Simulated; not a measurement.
The system is CoP.

```
Co P
1.0
     2.73911    0.00000    0.00000
     0.00000    2.73911    0.00000
     0.00000    0.00000    2.96042
Co P
1 1
Direct
  0.00000 0.00000 0.00000
  0.50000 0.50000 0.50000
```

The cell was built by a generator and needn't be a form met in nature.

Program: an electronic-structure code. Alike in all runs: task projected density of states; potentials or basis built-in PAW; spin collinear, ferromagnetic start; cell as given; k mesh 10 × 10 × 9; cutoff (eV) 500; smearing fermi-dirac 0.05 eV.

Q: Order these runs on this cell by their pressure, lowest first.
A. level r2SCAN+U; U Co d U = 6 eV; hubbard projectors ortho-atomic (the default); double counting fll (the default)
B. level r2SCAN
C. level r2SCAN+U; U Co d U = 5 eV; hubbard projectors ortho-atomic (the default); double counting fll (the default)
D. level r2SCAN+U; U Co d U = 1 eV; hubbard projectors ortho-atomic (the default); double counting fll (the default)
E. level r2SCAN+U; U Co d U = 2 eV; hubbard projectors ortho-atomic (the default); double counting fll (the default)

A: B (0.9 GPa), D (4.6 GPa), E (6.1 GPa), C (19.1 GPa), A (43.8 GPa).

Caveats: the magnetic or orbital state may not be the lowest; a cell with one magnetic atom can't hold antiferromagnetic order, which such compounds often take; the PAW data sets come from PBE, with cores solved anew for the run's functional, which leaves a small shift of forces and pressure; the U is typed as a test and isn't derived for this compound (some runs); the pressure on the cell as given is tens of GPa (some runs).

Time and hardware: 5 timed runs behind this (inputs of 2 atoms) needed 19 s to 2.7 min of wall time each (median 24 s), on 2 threads of Arm Neoverse V1. Launch command: `dft run input.yaml --threads 2 --pin off --max-ram 5632MiB --backend cpu --events-out ev --progress --plain --runs-dir out`. The hosts were shared, so the times are rough. The program was a development build.
